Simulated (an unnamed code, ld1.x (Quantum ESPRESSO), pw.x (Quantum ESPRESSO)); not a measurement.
# From atom to crystal: TM potential for molybdenum (Mo)

ld1.x (Quantum ESPRESSO) 7.5 input, shortened:

```
&input
   title='Mo', zed=42., rel=1, dft='PBE', iswitch=3,
   config='[Kr] 4d5 5s1 5p0'
 /
 &inputp
   pseudotype=2, tm=.true., lloc=0,
   nlcc=.false.
 /
3
5P  2  1   0.00   0.00  3.35  3.35  0.0
4D  3  2   5.00   0.00  2.26  2.26  0.0
5S  1  0   1.00   0.00  2.45  2.45  0.0
 &test
   configts(1)='4d5 5s1 5p0'
 /
```

Atomic tests: cutoffs needed: 35 Ry and 40 Ry (the cutoffs (Ry, on a coarse ladder) from which the occupation-weighted sum of valence levels, in a spherical-Bessel basis at the reference potential, stays within 10 and 1 mRy of its value at 400 Ry); ghost test: no extra level below or beside the all-electron valence levels (p, d, s, f tested) (spherical-Bessel basis up to 400 Ry, 20 bohr box); largest excitation error: -433 meV (all-electron minus pseudo) for 4d2 5s0 5p0, out of 7 test configurations.

Crystal test: fcc Mo in pw.x 7.5, no spin, 14³ k-points, Fermi–Dirac smearing 0.01 Ry, cutoffs 50/200 Ry. The reference is all-electron LAPW (unnamed code) with the same functional, mesh and smearing; V0 and B0 come from Birch–Murnaghan fits to the pressures at five volumes. Errors are pseudo minus all-electron; Δ is the rms difference of the E(V) curves that follow from these fits, minima aligned, over ±6 % about the mean V0. Mesh and smearing are coarse, so the numbers serve the comparison and aren't converged zero-temperature values; the lattice is a test structure that the element need not adopt.

| V (Å³/atom) | P all-electron (GPa) | P pseudo (GPa) |
| --- | --- | --- |
| 15.226 | 13.93 | 29.97 |
| 15.626 | 6.76 | 21.43 |
| 16.027 | 0.44 | 13.88 |
| 16.428 | -5.13 | 7.20 |
| 16.828 | -10.04 | 1.30 |

All-electron: a0 = 4.005 Å (V0 = 16.06 Å³/atom), B0 = 235.3 GPa.

Pseudopotential: mean pressure error (GPa): +13.57. The pressure does not cross zero within the volumes sampled, so no fit is given. The largest radius (3.35 bohr) exceeds half the bond length (2.67 bohr), so the spheres overlap, which is one possible source of error among others. This is a poor potential for the solid.

Question: At the middle volume, how do free energy and pressure move when the wave cutoff is lowered (ecutrho kept at four times it)?

Answer:

```tsv
cutoff (Ry)	shift of F (meV/atom)	shift of P (GPa)
22	+3044.0	-107.68
30	+225.7	-15.53
40	+2.8	-0.35
```

The run at the middle volume (104 k-points, 8 iterations) took about 6.4 s on one core of a shared host (Neoverse-V1, 32 threads, 247 GiB, load 10).
